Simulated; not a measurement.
The calculation used an electronic-structure code, DFT PBE, scalar-relativistic, plane waves, PAW. All cells share a 420 eV cutoff and Γ-centred k meshes spaced at most about 0.3 Å⁻¹ (about 0.25 or finer for metals, 2π included). No spin polarisation.

Temperature and zero-point effects are left out.

**Question.** Order these relaxed structures of Si5Te by energy, lowest first, with the energy over the lowest of them.
A. Space group P4/mmm (No. 123), tetragonal, a = 3.295 Å, c = 10.001 Å. Around Si on a site of symmetry 4mm lie 9 Si at 2.57–2.76 Å, 4 Si at 3.29 Å and 1 Te at 3.62 Å; Si on a second site of symmetry 4mm has 5 Si at 2.46–2.57 Å, 4 Si at 3.29 Å and 4 Te at 3.44 Å; Si on a site of symmetry 4/mmm is surrounded by 2 Si at 2.46 Å and 8 Si at 2.71 Å; Te is surrounded by 4 Te at 3.29 Å and 10 Si at 3.44–3.62 Å.
B. Space group P-62m (No. 189), hexagonal, a = 6.112 Å, c = 3.390 Å. Si on a site of symmetry -6 is surrounded by 6 Si at 2.54 Å, 5 Si at 3.39–3.53 Å and 3 Te at 3.53 Å; around Si on a site of symmetry m2m lie 4 Si at 2.54 Å and 2 Te at 2.92 Å; Te has 6 Si at 2.92 Å, 2 Te at 3.39 Å and 6 Si at 3.53 Å.

**Answer.** B (0 meV/atom), A (43 meV/atom). Counting Si atoms around Te (those within 1.25 times the shortest such distance or 1.15 times the sum of covalent radii, 1.27 where that leaves under three; a plus sign parts nearer from farther groups; the shortest distance is added where it exceeds 1.18 times the sum of covalent radii): B has Te 6+6; A has Te 10 from 3.4 Å. B holds Si–Si bonds in all directions (shortest 2.54 Å); A holds Si–Si nets (shortest 2.46 Å). Both come from invented guesses. Even the lowest of the cells shown lies +0.43 eV/atom against the elements.

These runs have no spin–orbit coupling, which can matter for Te. Cells relaxed within their symmetry can be saddle points. Some structure types and database cells were kept out of the candidates from the start, so a known form may be missing.
